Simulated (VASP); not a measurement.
# How thick must a slab of Co(0001) be?, part 2 of 8

Aim: follow surface energy, work function and relaxation of Co(0001) with the number of layers.

VASP 6.6.1; PBE, spin-polarised from a ferromagnetic start; plane waves and PAW (Co).

Still holding for the runs below: The magnetic state follows from one typed start and may not be the lowest.

So far. Step 3 (The bulk reference, job self-consistent run, k-mesh …): The run ends at a pressure of 0.34 GPa.

### Step 4. Relaxing the slab, layers 4

System of this step: Co(0001). The cell holds 4 atoms: 4 Co. Its edges and angles: a = 2.488 Å, b = 2.488 Å, c = 21.037 Å, α = 90.0°, β = 90.0°, γ = 60.0°. It derives from Co. 4 layers of hcp Co, cut at this functional's lattice. Vacuum lies along c.

All atoms relax at the fixed cell.

The input, INCAR:

```
SYSTEM = Co
PREC = Normal
ENCUT = 320
EDIFF = 1E-06
NELM = 120
ISMEAR = 1
SIGMA = 0.15
LREAL = .FALSE.
ALGO = Fast
GGA = PE
NBANDS = 31
ISPIN = 2
MAGMOM = 2 2 2 2
LASPH = .TRUE.
LMAXMIX = 4
LORBIT = 11
LWAVE = .FALSE.
LCHARG = .FALSE.
KPAR = 4
IBRION = 2
NSW = 50
ISIF = 2
EDIFFG = -0.01
POTIM = 0.4
MAXMIX = 40
```

The input, POSCAR:

```
Co
1.0
    2.4880051216      0.0000000000      0.0000000000
    1.2440025608      2.1546756401      0.0000000000
    0.0000000000      0.0000000000     21.0369379561
Co
4
Direct
    0.6666666700      0.6666666700      0.3565157600
    0.0000000000      0.0000000000      0.4521719200
    0.6666666700      0.6666666700      0.5478280800
    0.0000000000      0.0000000000      0.6434842400
```

The input, KPOINTS:

```
Automatic mesh
0
Gamma
15 15 1
0 0 0
```

PAW data sets: Co (PBE family, release 64).

Command:

```bash
$ mpirun -np 4 vasp_std
```

The log of the run:

```text
[banner, memory and clock lines left out]
running    4 mpi-ranks, on    1 nodes
 distrk:  each k-point on    1 cores,    4 groups
 distr:  one band on    1 cores,    1 groups

 POSCAR found type information on POSCAR Co
 POSCAR found :  1 types and       4 ions
 LDA part: xc-table for (Slater+PW92), standard interpolation
 POSCAR, INCAR and KPOINTS ok, starting setup
 FFT: planning ... GRIDC
 FFT: planning ... GRID_SOFT
 FFT: planning ... GRID
 WAVECAR not read
 entering main loop
       N       E                     dE             d eps       ncg     rms          rms(c)
DAV:   1     0.205861210537E+03    0.20586E+03   -0.12108E+04  3372   0.863E+02
DAV:   2    -0.189553164251E+02   -0.22482E+03   -0.20795E+03  3439   0.238E+02
DAV:   3    -0.305099852217E+02   -0.11555E+02   -0.11252E+02  3803   0.760E+01
DAV:   4    -0.306501893956E+02   -0.14020E+00   -0.14016E+00  3979   0.894E+00
DAV:   5    -0.306538308420E+02   -0.36414E-02   -0.36414E-02  4985   0.101E+00    0.203E+01
RMM:   6    -0.386474567919E+02   -0.79936E+01   -0.37206E+01  3351   0.554E+01    0.421E+01
RMM:   7    -0.322525236917E+02    0.63949E+01   -0.98936E+00  3373   0.255E+01    0.339E+01
RMM:   8    -0.258414717132E+02    0.64111E+01   -0.31794E+00  3370   0.166E+01    0.988E+00
RMM:   9    -0.259910133122E+02   -0.14954E+00   -0.53419E-01  3394   0.568E+00    0.385E+00
RMM:  10    -0.262879580044E+02   -0.29694E+00   -0.23873E-01  3354   0.338E+00    0.187E+00
RMM:  11    -0.263696175779E+02   -0.81660E-01   -0.82578E-02  3383   0.147E+00    0.770E-01
RMM:  12    -0.264280891910E+02   -0.58472E-01   -0.19441E-02  3435   0.730E-01    0.518E-01
RMM:  13    -0.265320451347E+02   -0.10396E+00   -0.33474E-02  3492   0.586E-01    0.658E-01
RMM:  14    -0.266400789748E+02   -0.10803E+00   -0.25919E-02  3467   0.644E-01    0.465E-01
RMM:  15    -0.266949319861E+02   -0.54853E-01   -0.15157E-02  3418   0.410E-01    0.379E-01
RMM:  16    -0.267167291432E+02   -0.21797E-01   -0.52360E-03  3398   0.249E-01    0.289E-01
RMM:  17    -0.267273021490E+02   -0.10573E-01   -0.33619E-03  3441   0.210E-01    0.120E-01
RMM:  18    -0.267337326381E+02   -0.64305E-02   -0.84461E-04  3459   0.115E-01    0.108E-01
RMM:  19    -0.267391993452E+02   -0.54667E-02   -0.36424E-04  3448   0.775E-02    0.428E-02
RMM:  20    -0.267455253704E+02   -0.63260E-02   -0.33888E-04  3435   0.737E-02    0.494E-02
RMM:  21    -0.267474393336E+02   -0.19140E-02   -0.83426E-05  3428   0.423E-02    0.275E-02
RMM:  22    -0.267478793289E+02   -0.44000E-03   -0.25820E-05  3444   0.223E-02    0.839E-03
RMM:  23    -0.267482924564E+02   -0.41313E-03   -0.22498E-05  2988   0.153E-02    0.540E-03
RMM:  24    -0.267485078302E+02   -0.21537E-03   -0.14201E-05  2740   0.119E-02    0.337E-03
RMM:  25    -0.267486143540E+02   -0.10652E-03   -0.66006E-06  2518   0.739E-03    0.220E-03
RMM:  26    -0.267486371855E+02   -0.22831E-04   -0.14253E-06  2274   0.456E-03    0.134E-03
RMM:  27    -0.267486488579E+02   -0.11672E-04   -0.38856E-07  2101   0.337E-03    0.982E-04
RMM:  28    -0.267486560820E+02   -0.72242E-05   -0.20336E-07  2051   0.278E-03    0.899E-04
RMM:  29    -0.267486618250E+02   -0.57430E-05   -0.15534E-07  2057   0.270E-03    0.610E-04
RMM:  30    -0.267486648565E+02   -0.30315E-05   -0.15360E-07  2079   0.290E-03    0.648E-04
RMM:  31    -0.267486651177E+02   -0.26117E-06   -0.63056E-08  1969   0.197E-03
   1 F= -.26748665E+02 E0= -.26749936E+02  d E =-.267487E+02  mag=     6.8184
 curvature:   0.00 expect dE= 0.000E+00 dE for cont linesearch  0.000E+00
 trial: gam= 0.00000 g(F)=  0.426E-01 g(S)=  0.000E+00 ort = 0.000E+00 (trialstep = 0.100E+01)
 search vector abs. value=  0.426E-01
 bond charge predicted
       N       E                     dE             d eps       ncg     rms          rms(c)
DAV:   1    -0.267558728548E+02   -0.72080E-02   -0.66361E+00  3607   0.121E+01    0.129E+00
RMM:   2    -0.267708565333E+02   -0.14984E-01   -0.91570E-02  3348   0.274E+00    0.720E-01
RMM:   3    -0.267752097127E+02   -0.43532E-02   -0.21047E-02  3385   0.941E-01    0.382E-01
RMM:   4    -0.267773696903E+02   -0.21600E-02   -0.53068E-03  3588   0.478E-01    0.148E-01
RMM:   5    -0.267781364280E+02   -0.76674E-03   -0.10336E-03  3526   0.192E-01    0.823E-02
RMM:   6    -0.267785860353E+02   -0.44961E-03   -0.22635E-04  3482   0.931E-02    0.434E-02
RMM:   7    -0.267788292852E+02   -0.24325E-03   -0.65292E-05  3739   0.434E-02    0.121E-02
RMM:   8    -0.267788308823E+02   -0.15972E-05   -0.10005E-05  3139   0.159E-02    0.700E-03
RMM:   9    -0.267788528088E+02   -0.21926E-04   -0.20234E-06  2430   0.770E-03    0.414E-03
RMM:  10    -0.267788624015E+02   -0.95927E-05   -0.61985E-07  2230   0.503E-03    0.145E-03
RMM:  11    -0.267788789298E+02   -0.16528E-04   -0.22386E-07  2119   0.312E-03    0.113E-03
RMM:  12    -0.267789061656E+02   -0.27236E-04   -0.19404E-07  2055   0.253E-03    0.913E-04
RMM:  13    -0.267789250804E+02   -0.18915E-04   -0.11496E-07  1984   0.197E-03    0.658E-04
RMM:  14    -0.267789306781E+02   -0.55977E-05   -0.53986E-08  1825   0.165E-03    0.493E-04
RMM:  15    -0.267789352793E+02   -0.46012E-05   -0.13958E-07  2040   0.315E-03    0.360E-04
RMM:  16    -0.267789353675E+02   -0.88191E-07   -0.14018E-08  1430   0.109E-03
   2 F= -.26778935E+02 E0= -.26780335E+02  d E =-.302702E-01  mag=     6.8295
[... from here on, the cycles between the ionic steps are left out ...]
   3 F= -.26784503E+02 E0= -.26785868E+02  d E =-.358376E-01  mag=     6.8337
   4 F= -.26784496E+02 E0= -.26785857E+02  d E =-.358308E-01  mag=     6.8338
   5 F= -.26784619E+02 E0= -.26785962E+02  d E =-.122802E-03  mag=     6.8333
   6 F= -.26784847E+02 E0= -.26786139E+02  d E =-.350788E-03  mag=     6.8319
   7 F= -.26784710E+02 E0= -.26785895E+02  d E =-.214086E-03  mag=     6.8285
   8 F= -.26784888E+02 E0= -.26786148E+02  d E =-.392485E-03  mag=     6.8309
   9 F= -.26784914E+02 E0= -.26786182E+02  d E =-.259808E-04  mag=     6.8303
 trial-energy change:   -0.000026  1 .order   -0.000026   -0.000113    0.000061
 step:   1.4476(harm=  1.4476)  dis= 0.00136  next Energy=   -26.784925 (dE=-0.368E-04)
 bond charge predicted
       N       E                     dE             d eps       ncg     rms          rms(c)
DAV:   1    -0.267849078928E+02    0.63676E-05   -0.48709E-03  3523   0.326E-01    0.360E-02
RMM:   2    -0.267849223008E+02   -0.14408E-04   -0.58053E-05  3347   0.732E-02    0.269E-03
RMM:   3    -0.267849247370E+02   -0.24362E-05   -0.13738E-05  3290   0.232E-02    0.942E-04
RMM:   4    -0.267849250368E+02   -0.29975E-06   -0.27183E-06  2399   0.110E-02
  10 F= -.26784925E+02 E0= -.26786190E+02  d E =-.366133E-04  mag=     6.8305
 curvature:  -0.73 expect dE=-0.477E-06 dE for cont linesearch -0.475E-06
 trial: gam=-0.09848 g(F)=  0.648E-06 g(S)=  0.000E+00 ort = 0.578E-05 (trialstep = 0.207E+01)
 search vector abs. value=  0.115E-07
 reached required accuracy - stopping structural energy minimisation
```

Wall time 75 s (4 MPI ranks of Intel Xeon Platinum 8488C (Sapphire Rapids), shared host); peak memory 0.86 GiB; 4.9 min of CPU time.

OUTCAR, selected parts (step 4):

```text
  LATTYP: Found a hexagonal cell.
 ALAT       =     2.4880051216
 C/A-ratio  =     8.4553435092

 Subroutine GETGRP returns: Found 12 space group operations
 (whereof  6 operations were pure point group operations)

The static configuration has the point symmetry C_3v.
 The point group associated with its full space group is D_3d.

 Found     27 irreducible k-points:

   k-points           NKPTS =     27   k-points in BZ     NKDIM =     27   number of bands    NBANDS=     31

   dimension x,y,z NGX =    12 NGY =   12 NGZ =   96
   dimension x,y,z NGXF=    24 NGYF=   24 NGZF=  192

   ENCUT  =  320.0 eV  23.52 Ry    4.85 a.u.   3.63  3.63 30.68*2*pi/ulx,y,z

   NELECT =      36.0000    total number of electrons

 E-fermi :   1.0342

 spin component 1
 k-point     1 :       0.0000    0.0000    0.0000
  band No.  band energies     occupation
    ...
     20      -0.0053      1.00000
     21      -0.0053      1.00000
     22       0.0734      1.00000
     23       0.0734      1.00000
     24       0.2339      1.00000
     25       1.2379     -0.03318
     26       5.6661      0.00000
     27       5.7839      0.00000
     28       7.0242      0.00000
     29       7.9846      0.00000
    ...

 k-point     2 :       0.0667   -0.0000    0.0000
  band No.  band energies     occupation
    ...
     20      -0.3367      1.00000
     21      -0.1742      1.00000
     22      -0.0060      1.00000
     23       0.0862      1.00000
     24       0.7404      1.00910
     25       1.7571     -0.00000
     26       5.8142      0.00000
     27       5.9161      0.00000
     28       7.1711      0.00000
     29       8.0977      0.00000
    ...

 k-point     3 :       0.1333    0.0000    0.0000
  band No.  band energies     occupation
    ...
     19      -0.4949      1.00000
     20      -0.4880      1.00000
     21      -0.0178      1.00000
     22      -0.0086      1.00000
     23       0.1167      1.00000
     24       1.4479     -0.00034
     25       2.7348     -0.00000
     26       6.2581      0.00000
     27       6.3085      0.00000
     28       7.6114      0.00000
    ...

 k-point     4 :       0.2000    0.0000    0.0000
  band No.  band energies     occupation
    ...
     19      -0.4799      1.00000
     20      -0.4526      1.00000
     21      -0.0107      1.00000
     22       0.1514      1.00000
     23       0.3773      1.00000
     24       2.2495     -0.00000
     25       3.8882     -0.00000
     26       6.9504      0.00000
     27       6.9962      0.00000
     28       8.3430      0.00000
    ...

  Total       -1.1486685     -1.1486685     -0.0387472      0.0000000     -0.0000000      0.0000000
  in kB      -16.3188518    -16.3188518     -0.5504719      0.0000000     -0.0000000      0.0000000
  external PRESSURE =     -11.0627251 kB  Pullay stress =       0.0000000 kB

  energy-cutoff  :      320.00
  volume of cell :      112.78
      direct lattice vectors                 reciprocal lattice vectors
     2.488005122  0.000000000  0.000000000     0.401928433 -0.232053489  0.000000000
     1.244002561  2.154675640  0.000000000     0.000000000  0.464106978  0.000000000
     0.000000000  0.000000000 21.036937956     0.000000000  0.000000000  0.047535435

 POSITION                                       TOTAL-FORCE (eV/Angst)
 -----------------------------------------------------------------------------------
      2.48801      1.43645      7.53256        -0.000000     -0.000000     -0.000798
      0.00000      0.00000      9.47713        -0.000000      0.000000      0.002786
      2.48801      1.43645     11.55980         0.000000     -0.000000     -0.002786
      0.00000      0.00000     13.50438         0.000000      0.000000      0.000798
 -----------------------------------------------------------------------------------
    total drift:                                0.000001      0.000000     -0.000001

  FREE ENERGIE OF THE ION-ELECTRON SYSTEM (eV)
  ---------------------------------------------------
  free  energy   TOTEN  =       -26.7849250368 eV

  energy  without entropy=      -26.7887193617  energy(sigma->0) =      -26.78618981

 total charge
# of ion       s       p       d       tot
------------------------------------------
    1        0.491   0.422   7.226   8.139
    2        0.490   0.527   7.254   8.271
    3        0.490   0.527   7.254   8.271
    4        0.491   0.422   7.226   8.139
--------------------------------------------------
tot          1.962   1.898  28.960  32.820

 magnetization (x)
# of ion       s       p       d       tot
------------------------------------------
    1       -0.008  -0.041   1.813   1.764
    2       -0.014  -0.053   1.750   1.683
    3       -0.014  -0.053   1.750   1.683
    4       -0.008  -0.041   1.813   1.764
--------------------------------------------------
tot         -0.045  -0.187   7.126   6.894

[... 1 part as in an earlier step ...]

[... 11 further parts left out ...]
```

CONTCAR:

```
Co
   1.00000000000000
     2.4880051216000001    0.0000000000000000    0.0000000000000000
     1.2440025608000000    2.1546756400999998    0.0000000000000000
     0.0000000000000000    0.0000000000000000   21.0369379561000009
  Co
     4
Direct
     0.6666666699999979    0.6666666699999979    0.3580633329156880
     0.0000000000000000    0.0000000000000000    0.4504996544050283
     0.6666666699999979    0.6666666699999979    0.5495003455949717
     0.0000000000000000    0.0000000000000000    0.6419366670843121
```

The run keeps the 12 symmetry operations of its start, so it cannot find a distortion of lower symmetry.

Relaxation path:

| step | energy less that of the first step (eV) | largest force (eV/Å) |
| --- | --- | --- |
| 1 | 0.0000 | 0.6406 |
| 2 | -0.0303 | 0.2446 |
| 3 | -0.0358 | 0.0353 |
| 4 | -0.0358 | 0.0346 |
| 5 | -0.0360 | 0.0307 |
| 6 | -0.0362 | 0.0260 |
| 7 | -0.0360 | 0.0373 |
| 8 | -0.0362 | 0.0230 |
| 9 | -0.0362 | 0.0122 |
| 10 | -0.0363 | 0.0028 |

The atoms that moved most (Å):

| atom | dx | dy | dz | length |
| --- | --- | --- | --- | --- |
| Co2 | 0.000 | 0.000 | -0.035 | 0.035 |
| Co3 | 0.000 | 0.000 | 0.035 | 0.035 |
| Co1 | 0.000 | 0.000 | 0.033 | 0.033 |
| Co4 | 0.000 | 0.000 | -0.033 | 0.033 |

Final coordinates:

```xyz
4
Lattice="2.4880 0.0000 0.0000 1.2440 2.1547 0.0000 0.0000 0.0000 21.0369" Properties=species:S:1:pos:R:3
Co    2.4880    1.4365    7.5326
Co    0.0000    0.0000    9.4771
Co    2.4880    1.4365   11.5598
Co    0.0000    0.0000   13.5044
```

This step gave:

* electronic cycles: 102
* electrons: 36
* free energy (TOTEN): -26.78 eV
* energy at zero smearing: -26.79 eV
* Fermi energy: 1.034 eV
* moment of the cell, from the last line of the log: 6.830 μB

Spin moment in the PAW sphere by atom:

| atom | spin moment in the PAW sphere (μB) |
| --- | --- |
| Co1 | 1.76 |
| Co2 | 1.68 |
| Co3 | 1.68 |
| Co4 | 1.76 |

The run ended after 10 ionic steps, 0.036 eV below its first step, once the forces on the free atoms met EDIFFG = -0.01.

(Continued in part 3 of 8.)

[Lines on the potential files, build, host, timing and source positions are cut from VASP's logs without a mark.]

[Logs are printed without paths, hosts, clocks, repeated set-up lines and the standing remarks that a program may print on its own settings, such as how far it seeks lower states.]

[Hosts, paths, dates, database ids (printed as entryN), source tags and the programs' standing remarks are cut or masked in the printed files.]

[Runs that stopped without an error message from VASP are left out.]

[In band tables of VASP the shares of atoms and orbitals are scaled to a sum of 1 inside the atoms' spheres.]
